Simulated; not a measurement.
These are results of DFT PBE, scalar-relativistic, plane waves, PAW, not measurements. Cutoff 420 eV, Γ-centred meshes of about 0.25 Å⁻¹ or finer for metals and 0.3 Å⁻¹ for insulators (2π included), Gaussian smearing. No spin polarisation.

Temperature and zero-point effects are left out.

Two relaxed structures of Li3ZrO:

A.

Space group Pmmm (No. 47). a = 4.080 Å, b = 4.215 Å, c = 4.557 Å, α = 90.00°, β = 90.00°, γ = 90.00°
| atom | site | symmetry | x | y | z |
| --- | --- | --- | --- | --- | --- |
| Li | 1c | mmm | 0.0000 | 0.0000 | 0.5000 |
| Li | 1e | mmm | 0.0000 | 0.5000 | 0.0000 |
| Li | 1b | mmm | 0.5000 | 0.0000 | 0.0000 |
| Zr | 1h | mmm | 0.5000 | 0.5000 | 0.5000 |
| O | 1d | mmm | 0.5000 | 0.0000 | 0.5000 |

B.

Space group P4/nmm:1 (No. 129). a = 3.227 Å, b = 3.227 Å, c = 15.063 Å, α = 90.00°, β = 90.00°, γ = 90.00°
| atom | site | symmetry | x | y | z |
| --- | --- | --- | --- | --- | --- |
| Li | 2b | -4m2 | 0.5000 | 0.5000 | 0.5000 |
| Li | 2c | 4mm | 0.5000 | 0.0000 | 0.2149 |
| Li | 2c | 4mm | 0.5000 | 0.0000 | 0.6644 |
| Zr | 2c | 4mm | 0.5000 | 0.0000 | 0.9268 |
| O | 2c | 4mm | 0.5000 | 0.0000 | 0.0851 |

**Question.** Which form is favoured at zero pressure, and by what margin per atom?

**Answer.** B is lower, by 19 meV/atom. A has space group Pmmm (No. 47), 15.7 Å³/atom and no gap on its mesh; B has space group P4/nmm (No. 129), 15.7 Å³/atom and no gap. Counting Li or Zr atoms around O (for each partner element, those within 1.25 times its shortest distance or 1.15 times the sum of covalent radii, where it is the nearest in units of that sum or under 1.3; a plus sign parts groups by distance over the sum of covalent radii), A has O 2+4 and B has O 6. In A, Li on its first site has 2 O at 2.04 Å, 4 Zr at 2.93 Å and 8 Li at 3.06–3.10 Å; around Zr lie 2 O at 2.11 Å and 12 Li at 2.93–3.10 Å; O is surrounded by 2 Li at 2.04 Å, 2 Zr at 2.11 Å and 2 Li at 2.28 Å; 2 more sites not described. In B, around Li on a site of symmetry -4m2 lie 4 Li at 2.28 Å and 4 Li at 2.96 Å; around Zr lie 5 O at 2.29–2.38 Å, 4 Li at 3.13 Å and 8 Zr at 3.17–3.23 Å; O is surrounded by 1 Li at 1.96 Å and 5 Zr at 2.29–2.38 Å; 2 more sites not described. Both come from trial cells of a structure search, whose lowest cell (P-3m1, 17.7 Å³/atom) lies 196 meV/atom below the lower of the two.

The k mesh leaves some 4 meV/atom of noise in the energy of each metallic cell. Trial moments fell under 0.15 μB along the way in Pmmm and P4/nmm; another start might hold them. Cells relaxed within their symmetry can be saddle points. Some types were kept out of the candidates beforehand, so the set may lack a known form.

Wall time of the runs with 5 to 10 atoms in the input, where recorded: PBE single point (2 runs), 38 to 69 s each; PBE cell relaxation (3 runs), 3.4 to 8.7 min each. They ran on one thread of Intel Xeon at 2.5 GHz (Skylake/Cascade Lake). Launch command: `dft run input.yaml --threads 1 --pin off --max-ram 2560MiB --backend cpu --events-out ev --progress --plain --runs-dir out`. The times give a sense of scale, and aren't a controlled comparison. The hosts were shared, so the times are rough. The program was a development build.
